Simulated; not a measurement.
# Surface bands of K(100), 15 layers

Wanted: the surface levels of K(100), 15 layers, and its levels against the vacuum.

Calculated with an electronic-structure code; plane-wave DFT, PBE, built-in PAW.

### 1. The structure

The cell holds 15 atoms: 15 K. Its edges and angles: a = 5.230 Å, b = 5.230 Å, c = 54.610 Å, α = 90.0°, β = 90.0°, γ = 90.0°. Vacuum lies along c.

### 2. Relaxation

The structure is relaxed first, because levels and dipoles at a surface follow the positions of the outer atoms.

input.yaml reads:

```yaml
crystal:
  lattice:
    - [5.23, 0.0, 0.0]
    - [0.0, 5.23, 0.0]
    - [0.0, 0.0, 54.61]
  atoms:
    - { symbol: K, position: [0.0, 0.0, 0.1648049808] }
    - { symbol: K, position: [0.5, 0.5, 0.2126899835] }
    - { symbol: K, position: [0.0, 0.0, 0.2605749863] }
    - { symbol: K, position: [0.5, 0.5, 0.308459989] }
    - { symbol: K, position: [0.0, 0.0, 0.3563449918] }
    - { symbol: K, position: [0.5, 0.5, 0.4042299945] }
    - { symbol: K, position: [0.0, 0.0, 0.4521149973] }
    - { symbol: K, position: [0.5, 0.5, 0.5] }
    - { symbol: K, position: [0.0, 0.0, 0.5478850027] }
    - { symbol: K, position: [0.5, 0.5, 0.5957700055] }
    - { symbol: K, position: [0.0, 0.0, 0.6436550082] }
    - { symbol: K, position: [0.5, 0.5, 0.691540011] }
    - { symbol: K, position: [0.0, 0.0, 0.7394250137] }
    - { symbol: K, position: [0.5, 0.5, 0.7873100165] }
    - { symbol: K, position: [0.0, 0.0, 0.8351950192] }
kpoints:
  mp_grid: { grid: [8, 8, 1] }
hamiltonian:
  xc: pbe
scf:
  occupations: { method: fermi_dirac, width: 0.1 }
  convergence: { dr2_threshold: 1.0e-08 }
efield:
  axis: 3
  dipole_correction: true
  ramp_position: 0.97
  ramp_width: 0.06
relax:
  f_tol: 0.01
  max_steps: 60
  constraints: [{ sites: [3, 4, 5, 6, 7, 8, 9, 10, 11] }]
output:
  write_potential: true
  write_density: true
  volumetric_format: npy
```

Launch:

```console
$ dft run input.yaml --threads 4 --pin off --max-ram 6144MiB --backend cpu --events-out ev --progress --plain --runs-dir out
```

Numbers of over 12 decimals in the logs are rounded to 6 here.

The program printed:

```text
Engine: dft, aarch64-unknown-linux-gnu
Pseudopotentials: kind: paw
Pseudopotential: K, paw, valence charge 9, recommended cutoff 420 eV (normal), K.paw
Functional definition: PBE
  parameter kappa = 0.804
  parameter beta = 0.066725
  exchange = pbe_x(kappa = kappa, mu = beta*pi^2/3)
  correlation = pbe_c(beta = beta)
Crystal: 15 atoms, lattice volume = 1493.742 Å³
Basis set: ecut = 420 eV, 29319 PW (Γ), exchange–correlation on 72×72×750 points (8 copies of the dense FFT grid, shifted against one another)
Bands: 83, of which v1, the nominal top of the filled ones, is band 68 counted from 1 (67 counted from 0)
Symmetry: 8 space group operations
k-points: 15 of 64
Non-local potential: K, projectors of the file, l = 0: 3, l = 1: 2, l = 2: 2
PAW form: soft (Blöchl's): semilocal exchange-correlation on the pseudo side does not see the compensation charge
PAW one-centre angular grid: K, 110 points (default); XC on 64 Gauss nodes
Initial density: superposition of atomic densities (neutral atoms: chi_scale 0, normalization atom), corrected by the library's trained network
Initial wavefunctions: pseudopotential atomic-orbital guess
Functional: x = pbe(κ = 0.804, μ = 0.219515), c = pbe(β = 0.066725)
SCF iter   1: F=—  HF=-23066.544140 eV  |F-HF|=—  |Δ(HF+E_count)|=         —  Δρ=3.64e-4  dr2=9.19e-2  ethr=1.77e-3  p=0.000 e·Å  D=1.35e-13 V/Å  ΔV_dip=-0.00 eV  dr2_dipole=4.84e-8  V_vac-E_F(+/−)=2.24/2.24 eV  ⟨swp⟩=14.3  Hψ=6382  notcnv=0
efield: sawtooth ramp at fractional position 0.9700 (set: `efield.ramp_position`, or a place that a band, a saddle search or an elastic batch's reference lends), width 0.0600; the density the first Hamiltonian is built on has a dipole p = 0.000 e·Å; the dipole correction subtracts the counter field D = 1.35e-13 V/Å, which shifts the + side's vacuum level by -0.00 eV against the − side's; the planar-averaged density in the ramp window peaks in size at 1.6e-5 e/Å³
preconditioner: auto → LDOS  [metal: Δε(μ)=0.007 eV  Ē_g=1.827 eV  σ=0.100 eV  W_gap=0.02  n_scr=166 (ndim 8)  ℏωp=3.7 eV  f_vac=0.264  D(μ)=11.81/eV (n_scr^D=20)  β→1.0]
SCF iter   2: F=—  HF=-23066.550697 eV  |F-HF|=—  |Δ(HF+E_count)|=   6.56e-3  Δρ=1.85e-4  dr2=1.58e-3  ethr=6.81e-5  p=-0.000 e·Å  D=-6.09e-7 V/Å  ΔV_dip=0.00 eV  dr2_dipole=5.77e-8  V_vac-E_F(+/−)=2.27/2.27 eV  ⟨swp⟩=2.1  Hψ=1486  notcnv=0
SCF iter   3: F=—  HF=-23066.551059 eV  |F-HF|=—  |Δ(HF+E_count)|=   3.62e-4  Δρ=1.64e-4  dr2=5.12e-4  ethr=1.17e-6  p=-0.000 e·Å  D=-1.23e-7 V/Å  ΔV_dip=0.00 eV  dr2_dipole=4.22e-10  V_vac-E_F(+/−)=2.26/2.26 eV  ⟨swp⟩=2.6  Hψ=2179  notcnv=0
SCF iter   4: F=—  HF=-23066.550945 eV  |F-HF|=—  |Δ(HF+E_count)|=   1.13e-4  Δρ=2.87e-5  dr2=3.67e-5  ethr=3.79e-7  p=-0.000 e·Å  D=-1.41e-7 V/Å  ΔV_dip=0.00 eV  dr2_dipole=1.19e-11  V_vac-E_F(+/−)=2.26/2.26 eV  ⟨swp⟩=2.0  Hψ=2034  notcnv=0
SCF iter   5: F=—  HF=-23066.550829 eV  |F-HF|=—  |Δ(HF+E_count)|=   1.17e-4  Δρ=1.04e-5  dr2=2.77e-6  ethr=2.72e-8  p=-0.000 e·Å  D=-4.77e-8 V/Å  ΔV_dip=0.00 eV  dr2_dipole=4.06e-12  V_vac-E_F(+/−)=2.25/2.25 eV  ⟨swp⟩=2.4  Hψ=2166  notcnv=0
SCF iter   6: F=—  HF=-23066.550721 eV  |F-HF|=—  |Δ(HF+E_count)|=   1.08e-4  Δρ=1.95e-6  dr2=3.32e-7  ethr=2.05e-9  p=-0.000 e·Å  D=-3.03e-8 V/Å  ΔV_dip=0.00 eV  dr2_dipole=3.01e-13  V_vac-E_F(+/−)=2.25/2.25 eV  ⟨swp⟩=2.3  Hψ=2145  notcnv=0
SCF iter   7: F=—  HF=-23066.550721 eV  |F-HF|=—  |Δ(HF+E_count)|=   8.71e-8  Δρ=4.51e-7  dr2=1.12e-8  ethr=2.46e-10  p=-0.000 e·Å  D=-3.42e-9 V/Å  ΔV_dip=0.00 eV  dr2_dipole=8.67e-15  V_vac-E_F(+/−)=2.25/2.25 eV  ⟨swp⟩=2.7  Hψ=1673  notcnv=0
SCF iter   8: F=-23066.550721 eV  HF=-23066.550721 eV  |F-HF|=7.06e-10  |Δ(HF+E_count)|=   1.09e-8  Δρ=1.82e-7  dr2=1.59e-9  ethr=7.41e-12  p=-0.000 e·Å  D=-4.38e-9 V/Å  ΔV_dip=0.00 eV  dr2_dipole=5.23e-13  V_vac-E_F(+/−)=2.25/2.25 eV  ⟨swp⟩=9.9  Hψ=7427  notcnv=0
SCF 1 converged in 8 iterations: F = -23066.550721 eV  dr2 = 1.59e-9
  greatest PAW one-centre occupation: 0.988 electrons in one spin orbital (limit 2), on the K atom at site 12 (counted from 0), in its partial waves of l = 0
relax step   1: F+E_penalty+E_count = -23066.55072108 eV  Δ(F+E_penalty+E_count) = +0.000e0 eV  max|allowed force component| = 2.922e-2 eV/Å  Δτ_max = 0.0000 Å  (8 SCF iters, accepted)
Initial density: handed on by an earlier stage of this run
Initial wavefunctions: those handed on with the density
iter 1 solved again at ethr=2.81e-7 eV; its pass at ethr=3.10e-3 eV (dr2=3.79e-4 eV) is discarded
SCF iter   1: F=—  HF=-23066.552184 eV  |F-HF|=—  |Δ(HF+E_count)|=         —  Δρ=4.80e-5  dr2=6.00e-4  ethr=2.81e-7  p=-0.000 e·Å  D=-4.38e-9 V/Å  ΔV_dip=0.00 eV  dr2_dipole=1.03e-12  V_vac-E_F(+/−)=2.25/2.25 eV  ⟨swp⟩=3.0  Hψ=3506  notcnv=0
efield: sawtooth ramp at fractional position 0.9700 (set: `efield.ramp_position`, or a place that a band, a saddle search or an elastic batch's reference lends), width 0.0600; the density the first Hamiltonian is built on has a dipole p = -0.000 e·Å; the dipole correction subtracts the counter field D = -4.38e-9 V/Å, which shifts the + side's vacuum level by +0.00 eV against the − side's; the planar-averaged density in the ramp window peaks in size at 5.1e-6 e/Å³
preconditioner: auto → LDOS  [metal: Δε(μ)=0.007 eV  Ē_g=1.828 eV  σ=0.100 eV  W_gap=0.02  n_scr=166 (ndim 8)  ℏωp=3.7 eV  f_vac=0.264  D(μ)=11.84/eV (n_scr^D=20)  β→1.0]
SCF iter   2: F=—  HF=-23066.552173 eV  |F-HF|=—  |Δ(HF+E_count)|=   1.13e-5  Δρ=2.67e-5  dr2=2.41e-5  ethr=2.81e-7  p=0.000 e·Å  D=1.10e-8 V/Å  ΔV_dip=-0.00 eV  dr2_dipole=2.91e-13  V_vac-E_F(+/−)=2.25/2.25 eV  ⟨swp⟩=1.8  Hψ=1266  notcnv=0
SCF iter   3: F=—  HF=-23066.552094 eV  |F-HF|=—  |Δ(HF+E_count)|=   7.93e-5  Δρ=2.38e-5  dr2=9.55e-6  ethr=1.78e-8  p=0.000 e·Å  D=3.46e-9 V/Å  ΔV_dip=-0.00 eV  dr2_dipole=1.28e-13  V_vac-E_F(+/−)=2.25/2.25 eV  ⟨swp⟩=2.0  Hψ=2366  notcnv=0
SCF iter   4: F=—  HF=-23066.551969 eV  |F-HF|=—  |Δ(HF+E_count)|=   1.24e-4  Δρ=2.67e-6  dr2=3.32e-7  ethr=7.07e-9  p=0.000 e·Å  D=4.93e-9 V/Å  ΔV_dip=-0.00 eV  dr2_dipole=8.50e-14  V_vac-E_F(+/−)=2.25/2.25 eV  ⟨swp⟩=2.0  Hψ=1867  notcnv=0
SCF iter   5: F=—  HF=-23066.551970 eV  |F-HF|=—  |Δ(HF+E_count)|=   2.00e-7  Δρ=1.55e-6  dr2=5.92e-8  ethr=2.46e-10  p=0.000 e·Å  D=1.25e-9 V/Å  ΔV_dip=-0.00 eV  dr2_dipole=7.68e-14  V_vac-E_F(+/−)=2.25/2.25 eV  ⟨swp⟩=2.9  Hψ=2437  notcnv=0
[...]
SCF 3 converged in 8 iterations: F = -23066.557673 eV  dr2 = 7.48e-9
  greatest PAW one-centre occupation: 0.988 electrons in one spin orbital (limit 2), on the K atom at site 7 (counted from 0), in its partial waves of l = 0
relax step   3: F+E_penalty+E_count = -23066.55767269 eV  Δ(F+E_penalty+E_count) = -5.703e-3 eV  max|allowed force component| = 5.763e-3 eV/Å  Δτ_max = 0.1947 Å  (8 SCF iters, accepted)
SCF iter   1: F=—  HF=-23066.558227 eV  |F-HF|=—  |Δ(HF+E_count)|=         —  Δρ=1.35e-4  dr2=3.27e-3  ethr=2.66e-5  p=0.000 e·Å  D=5.01e-10 V/Å  ΔV_dip=-0.00 eV  dr2_dipole=2.29e-16  V_vac-E_F(+/−)=2.25/2.25 eV  ⟨swp⟩=4.5  Hψ=3011  notcnv=0
efield: sawtooth ramp at fractional position 0.9700 (set: `efield.ramp_position`, or a place that a band, a saddle search or an elastic batch's reference lends), width 0.0600; the density the first Hamiltonian is built on has a dipole p = 0.000 e·Å; the dipole correction subtracts the counter field D = 5.01e-10 V/Å, which shifts the + side's vacuum level by -0.00 eV against the − side's; the planar-averaged density in the ramp window peaks in size at 7.6e-6 e/Å³
preconditioner: auto → LDOS  [metal: Δε(μ)=0.021 eV  Ē_g=1.815 eV  σ=0.100 eV  W_gap=0.05  n_scr=166 (ndim 8)  ℏωp=3.7 eV  f_vac=0.254  D(μ)=11.80/eV (n_scr^D=20)  β→1.0]
SCF iter   2: F=—  HF=-23066.558391 eV  |F-HF|=—  |Δ(HF+E_count)|=   1.64e-4  Δρ=7.61e-5  dr2=1.25e-3  ethr=2.42e-6  p=-0.000 e·Å  D=-1.71e-8 V/Å  ΔV_dip=0.00 eV  dr2_dipole=6.31e-13  V_vac-E_F(+/−)=2.25/2.25 eV  ⟨swp⟩=1.3  Hψ=1448  notcnv=0
SCF iter   3: F=—  HF=-23066.558389 eV  |F-HF|=—  |Δ(HF+E_count)|=   1.38e-6  Δρ=5.19e-5  dr2=4.25e-5  ethr=9.27e-7  p=0.000 e·Å  D=2.33e-9 V/Å  ΔV_dip=-0.00 eV  dr2_dipole=1.19e-13  V_vac-E_F(+/−)=2.25/2.25 eV  ⟨swp⟩=2.0  Hψ=1326  notcnv=0
SCF iter   4: F=—  HF=-23066.558270 eV  |F-HF|=—  |Δ(HF+E_count)|=   1.19e-4  Δρ=1.92e-5  dr2=8.35e-6  ethr=3.15e-8  p=0.000 e·Å  D=2.42e-8 V/Å  ΔV_dip=-0.00 eV  dr2_dipole=8.79e-13  V_vac-E_F(+/−)=2.25/2.25 eV  ⟨swp⟩=2.2  Hψ=2366  notcnv=0
SCF iter   5: F=—  HF=-23066.558151 eV  |F-HF|=—  |Δ(HF+E_count)|=   1.19e-4  Δρ=4.35e-6  dr2=1.49e-6  ethr=6.18e-9  p=0.000 e·Å  D=1.08e-8 V/Å  ΔV_dip=-0.00 eV  dr2_dipole=1.54e-12  V_vac-E_F(+/−)=2.25/2.25 eV  ⟨swp⟩=2.1  Hψ=2092  notcnv=0
SCF iter   6: F=—  HF=-23066.558152 eV  |F-HF|=—  |Δ(HF+E_count)|=   3.56e-7  Δρ=3.63e-6  dr2=2.57e-7  ethr=1.10e-9  p=0.000 e·Å  D=7.96e-9 V/Å  ΔV_dip=-0.00 eV  dr2_dipole=1.13e-12  V_vac-E_F(+/−)=2.25/2.25 eV  ⟨swp⟩=2.5  Hψ=2348  notcnv=0
SCF iter   7: F=—  HF=-23066.558152 eV  |F-HF|=—  |Δ(HF+E_count)|=   1.75e-9  Δρ=5.76e-7  dr2=1.28e-8  ethr=1.90e-10  p=0.000 e·Å  D=1.30e-9 V/Å  ΔV_dip=-0.00 eV  dr2_dipole=1.01e-12  V_vac-E_F(+/−)=2.25/2.25 eV  ⟨swp⟩=2.1  Hψ=2306  notcnv=0
SCF iter   8: F=-23066.558152 eV  HF=-23066.558152 eV  |F-HF|=2.79e-9  |Δ(HF+E_count)|=   4.98e-9  Δρ=2.69e-7  dr2=2.35e-9  ethr=7.41e-12  p=0.000 e·Å  D=6.77e-9 V/Å  ΔV_dip=-0.00 eV  dr2_dipole=4.57e-13  V_vac-E_F(+/−)=2.25/2.25 eV  ⟨swp⟩=10.3  Hψ=7351  notcnv=0
SCF 4 converged in 8 iterations: F = -23066.558152 eV  dr2 = 2.35e-9
relax step   4: F+E_penalty+E_count = -23066.55815178 eV  Δ(F+E_penalty+E_count) = -4.791e-4 eV  max|allowed force component| = 1.745e-3 eV/Å  Δτ_max = 0.0710 Å  (8 SCF iters, accepted)
NSCF: frozen V_eff on 15 k-points
the band table was solved once a step of the walk had ended and its energy, with any forces and stress, was formed, with the checks that follow a solve (6219 applications of the Hamiltonian). They found nothing against the state; the energy, forces and stress were not computed again (output.eigenvalues in the input reference)
WARN: The output density's exchange-correlation potential varies sharply where the density is thin. Do not read a vacuum level from v_tot or v_xc, or from such a field of the output density. On a cell that repeats whose density bears no net charge and no dipole along the vacuum's axis use v_es (v_loc + v_h of the components); under efield.dipole_correction with no amplitude use v_es + v_field, which holds any externa [...]
SCF converged after 8 iterations
Free energy (F): -23066.558152 eV
Harris-Foulkes:  -23066.558152 eV  (|F-HF|=2.79e-9)
Internal energy: -23066.168019 eV  (E = F + TS)
E sigma→0 (E₀):  -23066.363086 eV
Entropy (-TS):   -0.390132 eV (-26.009 meV/atom)
Fermi energy:    0.746469 eV
Dipole field:    D = -0.000000 V/Å  (p = -0.000003 e·Å, saw-weighted, corrected)
Work function:   Φ+ = 2.2488 eV   Φ− = 2.2488 eV
Levels:          The Fermi level and band energies are counted from a zero that moves with the ramp; work functions are not
--- Per-component energies (eV) ---
  E_band       = -2285.141905
  E_kinetic    = 3783.042129
  E_local      = -53075.401890  (includes V_loc(G=0)·N_el)
  E_nonlocal   = 194.057497
  E_hartree    = 24845.934983
  E_xc         = -2006.122350
  E_vxc        = -2445.266266  (∫ρ·V_xc dr)
  E_paw        = -11727.710180  (= ΣΔE_a)
  E_vpaw       = -433.435931  (= ΣTr[D̂ρ^β])
  E_aug_tail   = -0.000050  (compensation charges beyond the density's cutoff)
  E_efield     = 0.000000  (sawtooth field / dipole correction)
  E_vefield    = -0.000000  (∫n·V_field dr)
  E_ewald      = 14920.031841
  E_smearing   = -0.390132  (= −TS)
  E_closure    = 0.000000  (closes the sum)
  Σ components = -23066.558152   (vs F -23066.558152, Δ=0.00e0)
--- Forces (eV/Å), atoms counted from 1 ---
  atom   1  K      0.00000000    -0.00000000     0.00011254
  atom   2  K     -0.00000000     0.00000000    -0.00174443
  atom   3  K      0.00000000     0.00000000     0.00147225
  atom   4  K     -0.00000000     0.00000000    -0.02343083
  atom   5  K     -0.00000000     0.00000000    -0.00037272
  atom   6  K     -0.00000000     0.00000000    -0.00094625
  atom   7  K      0.00000000     0.00000000     0.00033658
  atom   8  K      0.00000000     0.00000000     0.00000002
  atom   9  K     -0.00000000    -0.00000000    -0.00033660
  atom  10  K      0.00000000    -0.00000000     0.00094619
  atom  11  K      0.00000000     0.00000000     0.00037276
  atom  12  K      0.00000000    -0.00000000     0.02343065
  atom  13  K     -0.00000000    -0.00000000    -0.00147216
  atom  14  K      0.00000000     0.00000000     0.00174453
  atom  15  K     -0.00000000     0.00000000    -0.00011255
  max |Σ_I F_I| component: 3.64e-8 eV/Å
--- Band table (eV; the first three rows and the last of 15) ---
  k-point 0: bands = [... 64 lower, -0.8631, -0.6166, -0.3365, -0.0313, 0.3000, 0.6472, 0.9956, 1.3389, ... 11 higher]
  k-point 1: bands = [... 64 lower, -0.7688, -0.5243, -0.2465, 0.0564, 0.3853, 0.7298, 1.0753, 1.4152, ... 11 higher]
  k-point 2: bands = [... 64 lower, -0.4906, -0.2526, 0.0181, 0.3138, 0.6350, 0.9711, 1.3082, 1.5648, ... 11 higher]
  k-point 14: bands = [... 64 lower, 1.4104, 1.4377, 1.4530, 1.4530, 1.5010, 1.5010, 1.5568, 1.5680, ... 11 higher]
--- Relaxed structure (4 steps of the walk, 4 accepted, 0 SCFs on fresh bases) ---
  F+E_penalty+E_count = -23066.55815178 eV   max|allowed force component| = 1.745e-3 eV/Å
  atoms:
    - { symbol: K, position: [-1.0785148456556982e-17, 0, 0.159489] }
    - { symbol: K, position: [0.500000, 0.500000, 0.209613] }
    - { symbol: K, position: [-3.8927823849209595e-18, 0.0, 0.258656] }
    - { symbol: K, position: [0.500000, 0.500000, 0.308459989] }
    - { symbol: K, position: [0.0, 0.0, 0.3563449918] }
    - { symbol: K, position: [0.500000, 0.500000, 0.4042299945] }
    - { symbol: K, position: [0.0, 0.0, 0.4521149973] }
    - { symbol: K, position: [0.500000, 0.500000, 0.5] }
    - { symbol: K, position: [0.0, 0.0, 0.5478850027] }
    - { symbol: K, position: [0.500000, 0.500000, 0.595770] }
    - { symbol: K, position: [0.0, 0.0, 0.6436550082] }
    - { symbol: K, position: [0.500000, 0.500000, 0.691540011] }
    - { symbol: K, position: [3.8927314249094176e-18, 0.0, 0.741344] }
    - { symbol: K, position: [0.500000, 0.500000, 0.790387] }
    - { symbol: K, position: [1.0785059358990536e-17, 0.0, 0.840511] }
```

It took 6 min on 4 threads of Arm Neoverse N1, shared host; peak memory 3.1 GiB; 24 min of CPU time.

Step by step:

```
step  energy less that of the first step (eV)  largest force component (eV/Å)
   1                                   0.0000                          0.0292
   2                                  -0.0012                          0.0266
   3                                  -0.0070                          0.0058
   4                                  -0.0074                          0.0017
```

The run keeps the 8 symmetry operations that it works with, so distortions that break them were not tested.

The atoms that moved most (Å):

```
atom     dx     dy      dz  length
  K1  0.000  0.000  -0.290   0.290
 K15  0.000  0.000   0.290   0.290
  K2  0.000  0.000  -0.168   0.168
 K14  0.000  0.000   0.168   0.168
  K3  0.000  0.000  -0.105   0.105
 K13  0.000  0.000   0.105   0.105
```

Numbers from this step:

- energy at zero smearing: -23066.3631 eV
- work function, upper face: 2.249 eV

The relaxation took 4 steps and lowered the energy by 0.0074 eV; the largest force on the free atoms ends at 0.0017 eV/Å.

The work function of the upper face is 2.25 eV.

(Part 1 of 2 ends here.)

[Logs are printed without paths, hosts, clocks, repeated set-up lines and the standing remarks that a program may print on its own settings, such as how far it seeks lower states.]

[Hosts, paths, dates, database ids (printed as entryN), source tags and the programs' standing remarks are cut or masked in the printed files.]

[Maps of the electrostatic potential energy from the program leave out the sawtooth potential of an applied field or a dipole correction, so their vacuum need not be flat; planar profiles and work functions include it.]
